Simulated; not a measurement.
**Two states of MoN**

```
CELL_PARAMETERS angstrom
4.39588 2.19794 2.19794
2.19794 4.39588 2.19794
2.19794 2.19794 4.39588
ATOMIC_POSITIONS crystal
Mo 0.00000 0.00000 0.00000
Mo 0.50000 0.50000 0.50000
N 0.25000 0.25000 0.25000
N 0.75000 0.75000 0.75000
```

Level: PBE, with U_eff = 3.37 eV on Mo d (all-electron-ortho-atomic projectors); 420 eV; 7×7×7 Γ-centred mesh; fermi-dirac occupations (width 0.0178 eV); the program, fixed geometry.

State A: Mo1 up, Mo2 down (collinear spin). State B: Mo1 up, Mo2 up (collinear spin).

Compare the two self-consistent states.

State A is lower by 219.0 meV an atom at zero smearing; in free energy at this smearing B lies +218.2 meV an atom from A.

```json
{"state": "A", "free energy (meV/atom)": "0.0", "largest moment in a small sphere (μB)": "1.66", "net moment (μB/cell)": "0.00", "gap on mesh (eV)": "0.21", "pressure (GPa)": "20.1", "largest force (eV/Å)": "0.00"}
{"state": "B", "free energy (meV/atom)": "218.2", "largest moment in a small sphere (μB)": "1.53", "net moment (μB/cell)": "4.67", "gap on mesh (eV)": "metal", "pressure (GPa)": "17.7", "largest force (eV/Å)": "0.00"}
```

Origin: a known structure type with other elements, at an estimated volume, so it need not be a known compound. Caveats: atoms or cell far from equilibrium; the k mesh is coarse if the cell is a metal.

Timing: of two timed runs behind this (inputs of 4 atoms), the shorter needed 56 s of wall time and the longer 2 min, on one thread (processor not recorded). The program was a development build.
